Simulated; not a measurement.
**What DFT gives for Zn7S8**

```
Zn S
1.0
     0.00000    5.37168    5.37168
     5.37168    0.00000    5.37168
     5.37168    5.37168    0.00000
Zn S
7 8
Direct
  0.00000 0.00000 0.50000
  0.00000 0.50000 0.00000
  0.00000 0.50000 0.50000
  0.50000 0.00000 0.00000
  0.50000 0.00000 0.50000
  0.50000 0.50000 0.00000
  0.50000 0.50000 0.50000
  0.12500 0.12500 0.12500
  0.12500 0.12500 0.62500
  0.12500 0.62500 0.12500
  0.12500 0.62500 0.62500
  0.62500 0.12500 0.12500
  0.62500 0.12500 0.62500
  0.62500 0.62500 0.12500
  0.62500 0.62500 0.62500
```

Single point with r2SCAN, collinear spin. Cutoff 500 eV, PAW datasets, 4×4×4 Γ-centred k mesh, gaussian filling (width 0.0296 eV).

Magnetic state (reached from a saved solution, and it need not be the lowest): S8 up, S9 up, S10 up, S12 up.

- Forces: The largest is on S10 (and as large on other atoms): 0.14 eV/Å, components (-0.08, 0.08, -0.08). It makes 71° with the line to a nearest neighbour, Zn2 at 2.33 Å.
- Electronic structure: It is a metal, with about 3.2 states/eV a cell as the mean within 0.25 eV of the Fermi level, mostly S p (93 %).
- Contacts: Zn–S at 2.33 Å: least valence density 0.48 e/Å³ and ELF 0.34 there. Both are smooth PAW fields, read partly inside the augmentation spheres.
- Formation energy: -0.75 eV an atom against the elements' usual phases (free molecules for gases, crystals otherwise, with no correction for O₂ or N₂), so it is bound against them; other compounds may still compete. Relaxing would lower it.
- Moments: S8 +0.46, S9 +0.46, S10 +0.46, S12 +0.46 μB of spin moment in Bader basins; net size 1.96 μB a cell.
- Charges: Bader charges in e: Zn +0.96, S -0.95 to -0.73. In the mean Zn gives up most and S takes most.
- Stress: The pressure is -0.6 GPa (compression positive), so with the atoms held at these fractions the cell would first shrink.

Origin: a cell with a point defect, so it need not be a known compound.

The run behind this (15 atoms in its input) took 2.2 min of wall time on 2 threads (processor not recorded). The program was a development build.
